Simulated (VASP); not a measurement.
# BeC2 (I4/mmm) in VASP: a series of runs

Runs on BeC2. Level: LDA. Tasks: single point, relaxation of cell and atoms.

Everything below comes from runs of VASP 6.6.1. Logs are shortened: lines on timing, memory, paths and dates and some standing lists are left out, and cuts for length are marked.

### 1 The structure

It takes space group I4/mmm (No. 139, tetragonal). Conventional cell: a = 3.551 Å, b = 3.551 Å, c = 4.642 Å, α = 90.00°, β = 90.00°, γ = 90.00°. Be (site symmetry 4/mmm) has 2 C at 1.70 Å as nearest neighbours. C (site symmetry 4mm) is surrounded by 1 C at 1.24 Å.

The cell comes from a database or a generator and needn't be the stable form of this composition.

### 2 Single point, LDA

The input, INCAR:

```
  ALGO = Normal
  EDIFF = 1E-6
  ENCUT = 520
  ISIF = 2
  ISMEAR = 0
  LASPH = T
  LCHARG = F
  LREAL = F
  LWAVE = F
  NBANDS = 12
  NELM = 100
  PREC = Accurate
  SIGMA = 0.02
```

The input, KPOINTS:

```
k-points
0
Gamma
  12 12 12
```

The input, POSCAR:

```
BeC2
1.0
   -1.7757233718      1.7757233718      2.3208842340
    1.7757233718     -1.7757233718      2.3208842340
    1.7757233718      1.7757233718     -2.3208842340
Be C
1 2
Direct
    0.0000000000      0.0000000000      0.0000000000
    0.6340594767      0.6340594767      0.0000000000
    0.3659405233      0.3659405233      0.0000000000
```

Potentials or basis: VASP PAW LDA potentials, release 64 (Be, C).

Command:

```bash
$ cat potpaw_LDA.64/Be/POTCAR potpaw_LDA.64/C/POTCAR > POTCAR
$ mpirun -np 1 vasp_std > vasp.out
```

OUTCAR:

```text
EDIFF = 1E-6
   ENCUT = 520
   ISIF = 2
   ISMEAR = 0
   LASPH = T
   LREAL = F
   NELM = 100
   PREC = Accurate

 ion  position               nearest neighbor table
   1  0.000  0.000  0.000-   2 1.70   3 1.70
   2  0.634  0.634  0.000-   3 1.24   1 1.70
   3  0.366  0.366  0.000-   2 1.24   1 1.70

  LATTYP: Found a body centered tetragonal cell.
 ALAT       =     3.5514467436
 C/A-ratio  =     1.3070077642

  Lattice vectors:

 A1 = (  -1.7757233718,   1.7757233718,   2.3208842340)
 A2 = (   1.7757233718,  -1.7757233718,   2.3208842340)
 A3 = (   1.7757233718,   1.7757233718,  -2.3208842340)

Analysis of symmetry for initial positions (statically):
=====================================================================
 Subroutine PRICEL returns:
 Original cell was already a primitive cell.

 Routine SETGRP: Setting up the symmetry group for a
 body centered tetragonal supercell.

 Subroutine GETGRP returns: Found 16 space group operations
 (whereof 16 operations were pure point group operations)
 out of a pool of 16 trial point group operations.

The static configuration has the point symmetry D_4h.

Analysis of symmetry for dynamics (positions and initial velocities):
=====================================================================
 Subroutine PRICEL returns:
 Original cell was already a primitive cell.

 Routine SETGRP: Setting up the symmetry group for a
 body centered tetragonal supercell.

 Subroutine GETGRP returns: Found 16 space group operations
 (whereof 16 operations were pure point group operations)
 out of a pool of 16 trial point group operations.

The dynamic configuration has the point symmetry D_4h.

 Subroutine INISYM returns: Found 16 space group operations
 (whereof 16 operations are pure point group operations),
 and found     1 'primitive' translations

----------------------------------------------------------------------------------------

                                     Primitive cell

  volume of cell :      29.2728

  direct lattice vectors                    reciprocal lattice vectors
    -1.775723372  1.775723372  2.320884234     0.000000000  0.281575389  0.215435131
     1.775723372 -1.775723372  2.320884234     0.281575389  0.000000000  0.215435131
     1.775723372  1.775723372 -2.320884234     0.281575389  0.281575389  0.000000000

  length of vectors
     3.419486893  3.419486893  3.419486893     0.354537721  0.354537721  0.398207735

  position of ions in fractional coordinates (direct lattice)
     0.000000000  0.000000000  0.000000000
     0.634059477  0.634059477  0.000000000
     0.365940523  0.365940523  0.000000000

  ion indices of the primitive-cell ions
   primitive index   ion index
                 1           1
                 2           2
                 3           3

----------------------------------------------------------------------------------------

 KPOINTS: k-points

Automatic generation of k-mesh.
 Grid dimensions read from file:
 generate k-points for:   12   12   12

 Generating k-lattice:

  Cartesian coordinates                     Fractional coordinates (reciprocal lattice)
     0.000000000  0.023464616  0.017952928     0.083333333 -0.000000000  0.000000000
     0.023464616  0.000000000  0.017952928    -0.000000000  0.083333333  0.000000000
     0.023464616  0.023464616  0.000000000     0.000000000  0.000000000  0.083333333

  Length of vectors
     0.029544810  0.029544810  0.033183978

  Shift w.r.t. Gamma in fractional coordinates (k-lattice)
     0.000000000  0.000000000  0.000000000

 Subroutine IBZKPT returns following result:
 ===========================================

 Found    163 irreducible k-points:

 Following reciprocal coordinates:
            Coordinates               Weight
  0.000000  0.000000  0.000000      1.000000
  0.083333 -0.000000  0.000000      8.000000
  0.166667  0.000000 -0.000000      8.000000
  0.250000  0.000000 -0.000000      8.000000
  0.333333 -0.000000  0.000000      8.000000
  0.416667  0.000000 -0.000000      8.000000
[... 16 lines left out ...]
  0.500000  0.166667  0.000000     16.000000
 -0.416667  0.166667  0.000000     16.000000
 [... further k-points ...]
   k-points           NKPTS =    163   k-points in BZ     NKDIM =    163   number of bands    NBANDS=     12
   number of dos      NEDOS =    301   number of ions     NIONS =      3
   total plane-waves  NPLWV =  21952
   dimension x,y,z NGX =    28 NGY =   28 NGZ =   28
   dimension x,y,z NGXF=    56 NGYF=   56 NGZF=   56
   ions per type =               1   2
   NGX,Y,Z   is equivalent  to a cutoff of  13.61, 13.61, 13.61 a.u.
   NGXF,Y,Z  is equivalent  to a cutoff of  27.23, 27.23, 27.23 a.u.
 SYSTEM =  unknown system
   PREC   = accura    normal or accurate (medium, high low for compatibility)
   ISTART =      0    job   : 0-new  1-cont  2-samecut
   ICHARG =      2    charge: 1-file 2-atom 10-const
   ISPIN  =      1    spin polarized calculation?
   LNONCOLLINEAR =      F non collinear calculations
   LSORBIT =      F    spin-orbit coupling
   LASPH  =      T    aspherical Exc in radial PAW
   ENCUT  =  520.0 eV  38.22 Ry    6.18 a.u.   6.36  6.36  6.36*2*pi/ulx,y,z
   NELM   =    100;   NELMIN=  2; NELMDL= -5     # of ELM steps
   EDIFF  = 0.1E-05   stopping-criterion for ELM
   LREAL  =      F    real-space projection
   EDIFFG = 0.1E-04   stopping-criterion for IOM
   NSW    =      0    number of steps for IOM
   IBRION =     -1    ionic relax: 0-MD 1-quasi-New 2-CG
   NFREE  =      0    steps in history (QN), initial steepest desc. (CG)
   ISIF   =      2    stress and relaxation
   ISYM   =      2    0-nonsym 1-usesym 2-fastsym
   POTIM  = 0.5000    time-step for ionic-motion
   TEBEG  =    0.0;   TEEND  =   0.0 temperature during run
   PSTRESS=    0.0 pullay stress
   NELECT =      10.0000    total number of electrons
   NUPDOWN=      -1.0000    fix difference up-down
   EMIN   =  10.00;   EMAX   =-10.00  energy-range for DOS
   EFERMI =   0.00;   METHOD = LEGACY
   ISMEAR =     0;   SIGMA  =   0.02  broadening in eV -4-tet -1-fermi 0-gaus
   EFERMI_NEDOS =   21; number of points for ismear=-14 and -15
   IALGO  =     38    algorithm
   IMIX   =      4    mixing-type and parameters
     AMIX     =   0.40;   BMIX     =  1.00
     AMIX_MAG =   1.60;   BMIX_MAG =  1.00
  volume/ion in A,a.u.               =       9.76        65.85
  Fermi-wavevector in a.u.,A,eV,Ry     =   1.144424  2.162647 17.819623  1.309705
  Thomas-Fermi vector in A             =   2.281116
   LORBIT       =      0    0 simple, 1 ext, 2 COOP (PROOUT), +10 PAW based schemes
   GGA     = CA    functional components
   LHFCALC =     F    Hartree Fock is set to
   AEXX    =    0.0000 exact exchange contribution
   IVDW    =     0    specifies the selected vdW correction
   LEPSILON=     F    determine dielectric tensor
   LRPA    =     F    only Hartree local field effects (RPA)
 non-spin polarized calculation
 Gauss-broadening in eV      SIGMA  =   0.02
  energy-cutoff  :      520.00
  volume of cell :       29.27
 maximum number of plane-waves:       807
 NGX is ok and might be reduce to    28
   NGX = 13   NGY = 13   NGZ = 13

 number of electron      10.0000001 magnetization

 Free energy of the ion-electron system (eV)
  ---------------------------------------------------
  ext. energy  EPLUGINS =         0.00000000
  ---------------------------------------------------
  free energy    TOTEN  =       -21.67433411 eV

  energy without entropy =      -21.67433411  energy(sigma->0) =      -21.67433411

 E-fermi :   2.5629     XC(G=0): -10.3526

 val. band max:        2.4593555737   @ k =  -0.1667   0.1667   0.1667
 cond. band min:       4.4331054592   @ k =   0.5000   0.5000  -0.0000
 fundamental gap:      1.9737498855
 Fermi energy:         2.5628944310

 k-point     1 :       0.0000    0.0000    0.0000
  band No.  band energies     occupation
      1     -11.6601      2.00000
      2      -1.9648      2.00000
      3      -0.6600      2.00000
      4       2.4262      2.00000
      5       2.4262      2.00000
      6       6.5120      0.00000
      7       6.5120      0.00000
      8      10.4473      0.00000
      9      10.4473      0.00000
     10      12.4593      0.00000
     11      15.1559      0.00000
     12      16.0484      0.00000

 k-point     2 :       0.0833   -0.0000    0.0000
  band No.  band energies     occupation
      1     -11.5986      2.00000
      2      -2.1122      2.00000
      3      -0.6815      2.00000
      4       2.3000      2.00000
      5       2.3360      2.00000
      6       6.5643      0.00000
      7       6.5876      0.00000
      8      10.2909      0.00000
      9      10.4674      0.00000
     10      12.4071      0.00000
     11      15.5109      0.00000
     12      15.6024      0.00000

 k-point     3 :       0.1667    0.0000   -0.0000
  band No.  band energies     occupation
      1     -11.4223      2.00000
      2      -2.5248      2.00000
      3      -0.7404      2.00000
      4       2.0005      2.00000
      5       2.1311      2.00000
      6       6.5709      0.00000
      7       6.6617      0.00000
      8      10.1640      0.00000
      9      10.7039      0.00000
     10      12.2709      0.00000
     11      15.3446      0.00000
     12      16.5446      0.00000
[... 286 lines left out ...]
 k-point    23 :       0.5000    0.1667    0.0000
  band No.  band energies     occupation
      1     -10.4454      2.00000
      2      -4.0229      2.00000
      3      -1.4046      2.00000
      4       0.2928      2.00000
      5       1.3970      2.00000
      6       6.0915      0.00000
      7       7.3496      0.00000
      8      10.8362      0.00000
      9      12.3553      0.00000
     10      13.2507      0.00000
     11      17.5079      0.00000
     12      20.2354      0.00000

 k-point    24 :      -0.4167    0.1667    0.0000
  band No.  band energies     occupation
      1     -10.6394      2.00000
      2      -3.6437      2.00000
      3      -1.5151      2.00000
      4       0.6548      2.00000
      5       1.5505      2.00000
      6       6.1147      0.00000
      7       7.4444      0.00000
      8      10.1853      0.00000
      9      11.9315      0.00000
     10      12.9556      0.00000
     11      17.6086      0.00000
     12      19.6966      0.00000

 [... further k-points ...]

------------------------ aborting loop because EDIFF is reached ----------------------------------------

  FORCE on cell =-STRESS in cart. coord.  units (eV):
  Direction    XX          YY          ZZ          XY          YZ          ZX
  --------------------------------------------------------------------------------------
  -------------------------------------------------------------------------------------
  Total        0.0288536      0.0288536      0.0493290      0.0000000      0.0000000     -0.0000000
  in kB        1.5792334      1.5792334      2.6999082      0.0000000      0.0000000     -0.0000000
  external PRESSURE =       1.9527916 kB  Pullay stress =       0.0000000 kB

 VOLUME and BASIS-vectors are now :
 -----------------------------------------------------------------------------
  energy-cutoff  :      520.00
  volume of cell :       29.27
      direct lattice vectors                 reciprocal lattice vectors
    -1.775723372  1.775723372  2.320884234     0.000000000  0.281575389  0.215435131
     1.775723372 -1.775723372  2.320884234     0.281575389  0.000000000  0.215435131
     1.775723372  1.775723372 -2.320884234     0.281575389  0.281575389  0.000000000

 POSITION                                       TOTAL-FORCE (eV/Angst)
 -----------------------------------------------------------------------------------
      0.00000      0.00000      0.00000         0.000000      0.000000     -0.000000
      0.00000      0.00000      2.94316        -0.000000     -0.000000      0.125214
      0.00000      0.00000      1.69861         0.000000      0.000000     -0.125214
 -----------------------------------------------------------------------------------
    total drift:                               -0.000000     -0.000000      0.000000

  FREE ENERGIE OF THE ION-ELECTRON SYSTEM (eV)
  ---------------------------------------------------
  free  energy   TOTEN  =       -21.6743341133 eV

  energy  without entropy=      -21.6743341133  energy(sigma->0) =      -21.67433411
```

Run time: 25 s. Hardware: 1 thread of Intel Xeon Platinum 8559C (Emerald Rapids), shared host; peak memory 0.17 GiB.

What came out:

```yaml
Free_energy: -21.6743 eV
Pressure: 0.2 GPa
Largest_force: 0.125 eV/Å
Band_gap_on_the_k_mesh: 1.97 eV, indirect (least direct gap 2.75 eV)
```

Forces on the atoms (eV/Å):
```
Be   0.000  0.000  0.000
C    0.000  0.000  0.125
C    0.000  0.000 -0.125
```

Caveat: the standard files for N, O and F lose accuracy on very short bonds. A k mesh can miss the band edges.

### 3 Relaxation of cell and atoms, LDA

This run uses another cell than the first one, of 9.74 Å³/atom, 0.998 times its volume.

The input, INCAR:

```
PREC     = Accurate       # precision mode
ENCUT    = 600            # plane-wave cutoff, eV
EDIFF    = 1E-7           # SCF threshold, eV
ISMEAR   = 0              # smearing method
SIGMA    = 0.02           # smearing width, eV
LREAL    = F              # projectors in reciprocal space
LASPH    = T              # aspherical terms in the spheres
NELM     = 100            # most SCF steps
ALGO     = Normal         # electronic algorithm
ISIF     = 3              # what is computed and relaxed
LWAVE    = F              # write WAVECAR
LCHARG   = F              # write CHGCAR
IBRION   = 2              # ionic algorithm
NSW      = 100            # ionic steps
EDIFFG   = -0.005         # ionic threshold
```

The input, KPOINTS:

```
Automatic mesh
0
Gamma
  12 12 12
```

The input, POSCAR:

```
BeC2
1.0
   -1.7736915149      1.7736915149      2.3214587295
    1.7736915149     -1.7736915149      2.3214587295
    1.7736915149      1.7736915149     -2.3214587295
Be C
1 2
Direct
    0.0000000000      0.0000000000      0.0000000000
    0.6340425263      0.6340425263      0.0000000000
    0.3659574737      0.3659574737      0.0000000000
```

Potentials or basis: VASP PAW LDA potentials, release 64 (Be, C).

Command:

```bash
$ cat potpaw_LDA.64/Be/POTCAR potpaw_LDA.64/C/POTCAR > POTCAR
$ mpirun -np 1 vasp_std > vasp.out
```

Wall time 90 s (1 thread of Intel Xeon Platinum 8559C (Emerald Rapids), shared host); peak memory 0.18 GiB.

The run converged. Its results:

```yaml
Free_energy: -21.6777 eV
Relaxed_volume: 9.76 Å³/atom
Relaxed_cell: a = 3.419 Å, b = 3.419 Å, c = 3.419 Å, α = 117.38°, β = 117.38°, γ = 94.60°
Space_group_after_relaxing_to_0.05_Å: I4/mmm (No. 139)
Energy_gained_by_relaxing: 0.1 meV/atom
Ionic_steps: 10
Pressure_after_relaxing: 0.0 GPa
Band_gap_on_the_k_mesh: 1.97 eV, indirect (least direct gap 2.74 eV)
```

Step by step:
```tsv
step	energy change (eV)	largest force (eV/Å)	pressure (GPa)	volume (Å³)
1	0.0000	0.1134	0.02	29.21
2	0.0036	0.7814	-1.33	29.22
3	-0.0001	0.0037	-0.16	29.21
4	-0.0001	0.0027	0.31	29.18
5	-0.0001	0.0002	0.09	29.20
6	-0.0001	0.0049	0.07	29.21
7	-0.0002	0.0175	0.00	29.26
8	-0.0002	0.0232	-0.02	29.28
9	-0.0002	0.0058	0.01	29.29
10	-0.0002	0.0016	0.02	29.29
```

Final structure:
```cif
data_structure
_symmetry_space_group_name_H-M 'P 1'
_symmetry_Int_Tables_number 1
_cell_length_a 3.4194
_cell_length_b 3.4194
_cell_length_c 3.4194
_cell_angle_alpha 117.380
_cell_angle_beta 117.380
_cell_angle_gamma 94.602
_cell_volume 29.29
loop_
_atom_site_label
_atom_site_type_symbol
_atom_site_fract_x
_atom_site_fract_y
_atom_site_fract_z
_atom_site_occupancy
Be1 Be 0.00000 0.00000 0.00000 1
C1 C 0.63429 0.63429 0.00000 1
C2 C 0.36571 0.36571 0.00000 1
```

Levels at points of the mesh, in eV from the valence-band top:
| k point | band 1 | band 2 | band 3 | band 4 | band 5 | band 6 | band 7 | band 8 | band 9 |
| --- | --- | --- | --- | --- | --- | --- | --- | --- | --- |
| (0.00, 0.00, 0.00) | -14.11 | -4.42 | -3.14 | -0.03 | -0.03 | 4.04 | 4.04 | 7.98 | 7.98 |
| (0.50, 0.00, 0.00) | -12.96 | -6.86 | -3.44 | -1.32 | -0.79 | 3.09 | 3.58 | 9.49 | 9.59 |
| (0.50, 0.50, 0.00) | -12.66 | -5.43 | -5.12 | -3.42 | -0.76 | 1.97 | 7.27 | 9.15 | 10.13 |
| (0.50, 0.50, 0.50) | -12.32 | -7.41 | -3.35 | -3.35 | -2.06 | 6.72 | 7.01 | 8.59 | 8.59 |

Caveat: the standard files for N, O and F lose accuracy on very short bonds.
